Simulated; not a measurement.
In4Sb3N as one 8-atom ordering on the zincblende lattice, 8 atoms and 102 valence electrons in a cell of about 240 Å³, was run 5 times, each time on 4 threads of Arm Neoverse V1, with other jobs on the host. The times are single readings and vary with the host's load.

| run | k mesh | irreducible k | cutoff (eV) | plane waves | bands | SCF iterations | wall time | peak host memory (GiB) |
| --- | --- | --- | --- | --- | --- | --- | --- | --- |
| relaxation, PBE | 6×6×6 | 32 | 420 | 4903 | 62 | 89 | ? | ? |
| relaxation, r2SCAN | 6×6×6 | 32 | 500 | 6017 | 62 | 59 | ? | ? |
| bands, PBE | 8×8×8 | 65 | 420 | 4747 | 57 | 8 | 44 s | 1 |
| single point, r2SCAN | 8×8×8 | 65 | 500 | 6017 | 57 | 8 | 62 s | 1.5 |
| single point, HSE06 | 4×4×4 | 13 | 420 | 4747 | 57 | 36 | 8.4 min | 5.5 |

Q: What time and memory did the runs marked ? need?

A:
```csv
run,wall time,peak host memory (GiB)
"relaxation, PBE",2.1 min,0.84
"relaxation, r2SCAN",3.9 min,1.4
```
